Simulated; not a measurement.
**An added N started as a split pair with a N atom in wurtzite GaN, 97 atoms, charge 0**

All numbers come from an electronic-structure code (PAW, plane waves, no spin–orbit coupling) at the single k point (¼, ¼, ¼) without its symmetry partners. The atoms were relaxed with PBEsol in a fixed cell; other functionals are single points on those atoms unless said otherwise. The valence top and gap of the host come from its small cell on a dense mesh, with the band extrema sought between the mesh points, lined up by the mean potential, PBEsol gap 1.87 eV, HSE06 gap 3.19 eV, r²SCAN gap 2.35 eV.

Cell: a = 9.548 Å, b = 11.025 Å, c = 10.371 Å, α = 90.00°, β = 90.00°, γ = 90.00°.

Nearest atoms after relaxation, from the placed atom (for vacancies from the middle of the vacant sites): N at 1.34 Å, Ga at 1.87 Å, Ga at 1.87 Å, Ga at 2.60 Å, Ga at 2.71 Å, N at 2.72 Å, N at 2.82 Å, N at 2.89 Å.

Chemical potentials μ are those of reference phases of the elements at zero temperature by the same functional (the usual solids, diamond for C, grey Sn, and the molecules H2, N2, O2, F2, Cl2, Br2 and S8).

```tsv
functional	E(defect) − E(host) − Σ nμ + q·E_VBM (eV)	monopole (eV)	alignment (eV)	formation energy at E_F = VBM (eV)	moment (μB)	wall time, shared host
PBEsol	4.52	0.00	0.00	4.52	1.0	23 s on NVIDIA H100 (relaxation)
```

Estimate the formation energy and moment that HSE06 gives on these atoms.

4.94 eV at E_F = VBM, moment 1.0 μB. r²SCAN gives 4.80 eV.

HSE06 one-electron levels near the gap (the ten most localised at most), from the host's valence top:

```tsv
level (eV)	spin	filling	atoms sharing it	element of the atom with most weight
-0.22	up	1.00	61.7	spread
-0.21	down	1.00	61.9	spread
-0.12	up	1.00	60.1	spread
-0.11	down	1.00	61.0	spread
0.72	up	1.00	4.7	N
1.14	up	1.00	4.6	N
1.56	down	1.00	4.3	N
3.28	down	0.00	4.6	N
```

r²SCAN one-electron levels near the gap (the ten most localised at most), from the host's valence top:

| level (eV) | spin | filling | atoms sharing it | element of the atom with most weight |
| --- | --- | --- | --- | --- |
| -0.20 | up | 1.00 | 62.3 | spread |
| -0.19 | down | 1.00 | 62.5 | spread |
| -0.10 | up | 1.00 | 60.8 | spread |
| -0.09 | down | 1.00 | 61.5 | spread |
| 0.84 | up | 1.00 | 4.6 | N |
| 1.26 | up | 1.00 | 4.6 | N |
| 1.65 | down | 1.00 | 4.4 | N |
| 2.29 | down | 0.00 | 4.5 | N |

All elements are taken at their own reference at once; growth conditions shift these energies, within the limits that competing phases set.

One k point and a cell of this size can leave errors of several tenths of an eV in such numbers.
